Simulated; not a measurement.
Method: DFT PBE, scalar-relativistic, plane waves, PAW. All cells share a 420 eV cutoff and Γ-centred k meshes spaced at most about 0.3 Å⁻¹ (about 0.25 or finer for metals, 2π included). No spin polarisation.

Each guess is relaxed in cell and atoms at zero pressure, on a coarse mesh first where it starts far from rest and then on a converged one. The steps can't lower the symmetry of the start, but it can rise. Energies are static (0 K, no zero-point motion).

Two unrelaxed guesses for ZnSn₂N₃:

A.

```
Zn Sn N
1.0
     2.68430    1.54978    4.24806
    -2.68430    1.54978    4.24806
     0.00000   -3.09956    4.24806
Zn Sn N
1 2 3
Direct
  0.00000 0.00000 0.00000
  0.62377 0.62377 0.62377
  0.37623 0.37623 0.37623
  0.00000 0.50000 0.00000
  0.50000 0.00000 0.00000
  0.00000 0.00000 0.50000
```

B.

```
Zn Sn N
1.0
     3.80699    0.00000    0.00000
     0.00000    3.80699    0.00000
     0.00000    0.00000    7.83100
Zn Sn N
1 2 3
Direct
  0.50000 0.50000 0.00000
  0.50000 0.50000 0.26762
  0.50000 0.50000 0.73238
  0.00000 0.00000 0.00000
  0.00000 0.50000 0.35612
  0.50000 0.00000 0.64388
```

Task: Which guess leads to the lower structure, and by how much?

Result: A ends lower, by 0.39 eV/atom. A: R-3m at 17.7 Å³/atom → R-3m at 14.0 Å³/atom; B: P-4m2 at 18.9 Å³/atom → P-4m2 at 17.8 Å³/atom. Counting N atoms around Sn and Zn (those within 1.25 times the shortest such distance or 1.15 times the sum of covalent radii; the shortest distance is added where it is long for a bond), the end of A has Zn 6, Sn 3 and the end of B has Zn 4 from 2.3 Å, Sn 2. End of A. Conventional cell: a = 5.944 Å, c = 8.262 Å. Zn has 6 N at 2.20 Å and 2 Sn at 2.69 Å; Sn has 3 N at 2.16 Å and 1 Zn at 2.69 Å; N has 2 Sn at 2.16 Å and 2 Zn at 2.20 Å. End of B. Conventional cell: a = 3.265 Å, c = 10.000 Å. Zn has 4 N at 2.31 Å and 2 Sn at 2.75 Å; Sn has 2 N at 1.98 Å and 1 Zn at 2.75 Å; N on a site of symmetry -4m2 has 4 Zn at 2.31 Å; 1 more site not described.

Ends held by symmetry can be saddle points. Neither end is the lowest form computed: that has Zn and Sn ordered on zinc blende sites, space group Imm2 (No. 44) and lies 0.70 eV/atom below the better end. Even the lowest of the cells shown lies +0.95 eV/atom against the elements. Weakly bound directions are ill-defined at this level, which has no dispersion term (P-4m2), and this can change margins and order among such cells. In R-3m, P-4m2 an odd number of electrons in the primitive cell allows no gap without spin; a larger cell or a magnetic state could open one. Some types were kept out of the candidates beforehand, so the set may lack a known form.
